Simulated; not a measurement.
Input and output of a single-point calculation on SnO as a honeycomb monolayer (HSE06+SOC). The cell was relaxed beforehand with r2SCAN.

The input:
```yaml
crystal:
  lattice:
    - [3.3022416648, 0.0, 0.0]
    - [-1.6511208324, 2.8598251712, 0.0]
    - [0.0, 0.0, 25.8030314283]
  atoms:
    - { symbol: Sn, position: [0.3333333333, 0.6666666667, 0.2984929961] }
    - { symbol: O, position: [0.6666666667, 0.3333333333, 0.3370912393] }
  periodic: [true, true, false]
kpoints:
  mp_grid: { grid: [6, 6, 1] }
  band_path:
    path:
      - [0.0, 0.0, 0.0]
      - [0.5, 0.0, 0.0]
      - [0.3333333333, 0.3333333333, 0.0]
      - [0.0, 0.5, 0.0]
    npoints: 1
hamiltonian:
  xc: hse06
scf:
  occupations: { method: fixed }
  n_extra_bands: 8
magnetization:
  noncollinear: true
  spin_orbit: true
output:
  eigenvalues: true
  write_density: true
  write_potential: true
  elf: true
  volumetric_format: npy
```

Wall time 50 s on 1 × NVIDIA H100 80GB HBM3 with 2 threads of AMD EPYC 7R13 Processor (Zen 3) (shared host), load about 0.8 per core; peak host memory 1.8 GiB.

The output, standing remarks left out:
```
scf.n_extra_bands = 8 over 20 filled bands (N_el = 20.0): the run solves 28 bands
Pseudopotential: Sn, paw_fr, valence charge 14, recommended cutoff 420 eV (normal)
Pseudopotential: O, paw_fr, valence charge 6, recommended cutoff 420 eV (normal)
Functional definition: HSE06
Crystal: 2 atoms, lattice volume = 243.680 Å³
Basis set: ecut = 420 eV, 4851 PW (Γ)
Symmetry: 6 space group operations + 6 with time reversal
Magnetic group: BNS 156.50 (UNI 1280)
k-points: 7 of 36 (time reversal used)
Projection manifold: j_resolved (fully-relativistic pseudo-atomic orbitals)
[warm-up without exact exchange]
SCF iter   1: HF=-6595.147119 eV  Δρ=5.28e-2  dr2=9.02e0
SCF iter   2: HF=-6593.638904 eV  Δρ=2.80e-2  dr2=3.36e0
SCF iter   3: HF=-6593.203700 eV  Δρ=1.09e-2  dr2=3.30e-1
SCF iter   4: HF=-6593.146624 eV  Δρ=6.11e-3  dr2=4.43e-2
SCF iter   5: HF=-6593.144701 eV  Δρ=1.55e-3  dr2=2.61e-3
SCF iter   6: HF=-6593.145428 eV  Δρ=2.81e-4  dr2=1.20e-4
SCF 1 stopped early in 6 iterations: F = -6593.145421 eV  dr2 = 1.20e-4
[exact exchange on]
Exchange kernel: α = 0.2500, screened, ω = 0.2079 Å⁻¹, Wigner–Seitz truncation, v(0) = 1045.2384 eV·Å³, q-mesh 6×6×1
SCF iter   1: HF=-6592.669263 eV  Δρ=3.39e-3  dr2=3.83e-2
preconditioner: auto → none  [insulator: Δε(μ)=2.160 eV  ℏωp=10.6 eV]
SCF iter   2: HF=-6592.659804 eV  Δρ=1.03e-3  dr2=3.34e-3
SCF iter   3: HF=-6592.666795 eV  Δρ=5.03e-4  dr2=5.94e-4
SCF iter   4: HF=-6592.666676 eV  Δρ=1.57e-4  dr2=1.84e-4
SCF iter   5: HF=-6592.666748 eV  Δρ=1.21e-4  dr2=6.00e-5
SCF iter   6: HF=-6592.666738 eV  Δρ=1.52e-5  dr2=1.86e-6
SCF 2 stopped early in 6 iterations: F = -6592.666737 eV  dr2 = 1.86e-6
hybrid outer 1: dexx = +8.328e-3 eV, tail = 4.38e-5 eV
SCF iter   1: HF=-6592.666551 eV  Δρ=2.29e-5  dr2=2.47e-6
SCF iter   2: HF=-6592.666551 eV  Δρ=1.48e-5  dr2=5.18e-7
SCF iter   3: HF=-6592.666551 eV  Δρ=1.42e-5  dr2=4.83e-7
SCF iter   4: HF=-6592.666551 eV  Δρ=5.38e-6  dr2=1.51e-7
SCF iter   5: HF=-6592.666551 eV  Δρ=2.86e-6  dr2=2.03e-8
SCF 3 converged in 5 iterations: F = -6592.666551 eV  dr2 = 2.03e-8
hybrid outer 2: dexx = +4.140e-7 eV, tail = 5.19e-8 eV, Δε = 4.38e-3 eV
WARN: The output density's exchange-correlation potential varies sharply where the density is thin. Do not read a vacuum level from v_tot or v_xc, or from such a field of the output density. […]
hybrid SCF converged: 2 outer / 11 inner (+6 warm-up)
Free energy (F): -6592.666551 eV
Fermi energy:    -6.300336 eV
--- Band table (eV; the first three rows and the last of 7) ---
  k-point 0: bands = […, -13.8634, -13.8634, -9.5914, -9.5914, -9.5327, -9.5327, -8.2513, -8.2513, -3.8510, -3.8510, -0.8130, -0.8130, 0.0617, 0.0617, …]
  k-point 1: bands = […, -13.7308, -13.7161, -10.4818, -10.4329, -9.7956, -9.7870, -7.8893, -7.8516, -2.8611, -2.7875, -0.3144, -0.2937, 0.4923, 0.5186, …]
  k-point 2: bands = […, -13.9376, -13.9231, -11.0085, -10.9438, -10.2393, -10.2291, -7.3126, -7.2687, -2.7019, -2.5748, -0.6992, -0.6586, 1.2661, 1.2772, …]
  k-point 6: bands = […, -13.8709, -13.8539, -12.1953, -12.0683, -10.2702, -10.2051, -6.3138, -6.3003, -3.2033, -3.0672, -1.5156, -1.2885, 1.3722, 1.3840, …]
```

The rows of the band table are 0: (0, 0, 0) = Γ, 1: (0, 1/6, 0), 2: (0, 1/3, 0), 6: (1/3, 1/3, 0) = K.

The file bands.tsv (bands near the Fermi energy, numbered from 0, rounded):
```tsv
# k_distance	band_10	band_11	band_12	band_13	band_14	band_15	band_16	band_17	band_18	band_19	band_20	band_21	band_22	band_23	band_24	band_25	band_26	band_27
# fermi_ev = -6.300336
# [0, 0, 0] at k_distance = 0.000000
# [0.5, 0, 0] at k_distance = 1.098526
# [0.3333333333, 0.3333333333, 0] at k_distance = 1.732760
# [0, 0.5, 0] at k_distance = 2.366995
# levels_relative_to = fermi_ev
0.000	-20.649	-20.649	-7.563	-7.563	-3.291	-3.291	-3.232	-3.232	-1.951	-1.951	2.449	2.449	5.487	5.487	6.362	6.362	6.833	6.833
1.099	-19.344	-19.344	-8.034	-8.034	-4.405	-4.405	-4.143	-4.143	-0.569	-0.569	2.176	2.176	6.717	6.717	8.678	8.678	8.799	8.799
1.733	-19.169	-19.137	-7.571	-7.554	-5.895	-5.768	-3.970	-3.905	-0.013	0.000	3.097	3.233	4.785	5.012	7.673	7.684	10.074	10.079
2.367	-19.344	-19.344	-8.034	-8.034	-4.405	-4.405	-4.143	-4.143	-0.569	-0.569	2.176	2.176	6.717	6.717	8.678	8.678	8.799	8.799
```
In order the rows are Γ, M, K, M.

Planar averages along the third cell vector, from rho_z.tsv and v_z.tsv (valence density with its augmentation; electrostatic potential energy of an electron):
```tsv
z (Å)	ρ (e/Å³)	v_es (eV)
3.15	0.0000	-0.69
3.73	0.0001	-0.69
4.30	0.0003	-0.70
5.02	0.0021	-0.74
5.59	0.0102	-0.93
6.16	0.0441	-1.86
6.74	0.1611	-5.99
7.31	0.7855	-10.06
8.03	1.0638	-10.59
8.60	0.8239	-13.71
9.17	0.3411	-4.65
9.75	0.0408	0.13
10.32	0.0051	0.62
11.04	0.0004	0.68
11.61	0.0001	0.69
12.18	0.0000	0.69
```

With HSE06+SOC the valence top lies at K and the conduction bottom at M, 2.18 eV higher; the smallest vertical gap, at M, is 2.74 eV. The gap is the least over the mesh and the extra points.

These are computed values for a non-magnetic cell that may be hypothetical; none is a measurement.

The meshes of the hybrids are coarse, so their gaps aren't converged to the digits shown.
